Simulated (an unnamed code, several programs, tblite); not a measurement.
# LuBi (zincblende): methods side by side

LuBi in the zincblende structure, relaxed with r2SCAN in the unnamed code, was computed with several methods. Space group F-43m (No. 216), cubic; a = 6.925 Å in the conventional setting, 41.51 Å³ an atom. Around Lu lie 4 Bi at 3.00 Å; around Bi lie 4 Lu at 3.00 Å. (Calculated; spin-unpolarised; the phase may be known or hypothetical.)

```xyz
2
Lattice="0.0000 3.4624 3.4624 3.4624 0.0000 3.4624 3.4624 3.4624 0.0000" Properties=species:S:1:pos:R:3 pbc="T T T"
Lu    0.0000    0.0000    0.0000
Bi    1.7312    1.7312    1.7312
```

Gaps and times are for a single point on this cell; volume and bulk modulus come from each method's own relaxation or energy curve at fixed shape. Times are rough, from shared hosts (Arm Neoverse V1), and each method has its own mesh and cell size. GFN1-xTB (tblite), GFN2-xTB (tblite) treat a cluster of cells at its zone centre, which samples few k points: where these miss a band edge, the gap comes out too large for that reason alone. Gaps from k meshes are read at a limited set of points (mesh, symmetry points, PBE's band edges), so each method's own least gap may be somewhat smaller. xTB and the PM methods were fitted mostly to molecules, and can miss a solid's gap by electronvolts. d marks a direct gap, i an indirect one (no mark: not told apart), a dash a value that wasn't computed or didn't pass its checks.

| method | kind | gap (eV) | own volume (Å³/atom) | bulk modulus (GPa) | atoms computed | processor time |
| --- | --- | --- | --- | --- | --- | --- |
| light PBE (260 eV and a coarse mesh) | light plane-wave | 1.46 d | – | – | 2 | 1.3 s |
| GFN1-xTB (tblite) | tight binding | 0.80 | 42.37 | 35 | 64 | – |
| GFN2-xTB (tblite) | tight binding | 0.62 | – | – | 64 | – |
| PBE | semilocal | 1.50 d | 42.57 | 34 | 2 | 6.1 s |
| r2SCAN | semilocal | 1.81 d | 41.51 | 38 | 2 | 13 s |

Against r2SCAN (1.81 eV) and with closed or daggered gaps left aside, the nearest gap at the points sampled is that of PBE (-0.31 eV) and the farthest that of GFN2-xTB (tblite) (-1.19 eV). r2SCAN is only a yardstick of convenience: semilocal gaps usually lie below measured ones, which GLLB-SC and hybrids aim to mend.

Volumes against r2SCAN's: GFN1-xTB (tblite) +2.1 %, PBE +2.6 %.

Runs without a result: GLLB-SC (GPAW) (single point), PBE/single zeta (GPAW) (single point), PM7 (MOPAC) (single point, out of time).

Spin-orbit coupling is left out; in compounds of Pb, Bi, Tl or Hg it can lower a gap by up to about 1 eV, split its edges or invert the bands.
